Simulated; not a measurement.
Method: DFT PBE, scalar-relativistic, plane waves, PAW. Cutoff 420 eV, Γ-centred meshes of about 0.25 Å⁻¹ or finer for metals and 0.3 Å⁻¹ for insulators (2π included), Gaussian smearing. No spin polarisation.

Structures of Ge2Bi2S, relaxed with PBE:

A. Space group Cmc2_1 (No. 36), orthorhombic, a = 12.102 Å, b = 7.374 Å, c = 7.092 Å. Ge has 1 S at 2.31 Å and 3 Bi at 2.80–2.85 Å; Bi is surrounded by 3 Ge at 2.80–2.85 Å; around S lie 2 Ge at 2.31 Å.

B. Space group Imm2 (No. 44), orthorhombic, a = 4.346 Å, b = 12.071 Å, c = 6.198 Å. Around Ge lie 1 S at 2.29 Å and 3 Bi at 2.81–2.83 Å; Bi has 3 Ge at 2.81–2.83 Å and 1 Bi at 3.34 Å; around S lie 2 Ge at 2.29 Å.

With PBE the energies per atom relative to A are: B +11 meV.

Question: What do the differences become with r2SCAN (500 eV) at these PBE geometries?

Answer: The order stays A < B.

```csv
cell,group,"coarse PBE screen (meV/atom, to 10)","PBE, fine mesh (meV/atom)",r2SCAN at the PBE cell (meV/atom),r2SCAN pressure (GPa),gap PBE (eV),gap r2SCAN (eV)
A,Cmc2_1,0,0,0,-1.5,0.00,0.00
B,Imm2,10,11,11,-1.5,0.00,0.00
```

Energies count from A, gaps are read on the mesh, and pressure is positive in compression.

The k mesh leaves some 4 meV/atom of noise in the energy of each metallic cell. These runs have no spin–orbit coupling, which can matter for Bi. The zero gap of Imm2 may come from the functional, which often closes small gaps, or the cell may be a true semimetal. With atoms moved at random, A came back. B had no clear such test and can be a saddle point.

Wall times, where recorded: r2SCAN single point (2 runs, 5 to 10 atoms), 96 s to 1.7 min each on one thread; PBE cell relaxation (2 runs, 5 to 10 atoms), 6 to 6.3 min each on one thread; PBE phonon run, 26 min on 3 threads. They ran on Intel Xeon 6975P-C (Granite Rapids). This isn't a like-for-like benchmark. The hosts were shared with other jobs. The program was a development build.
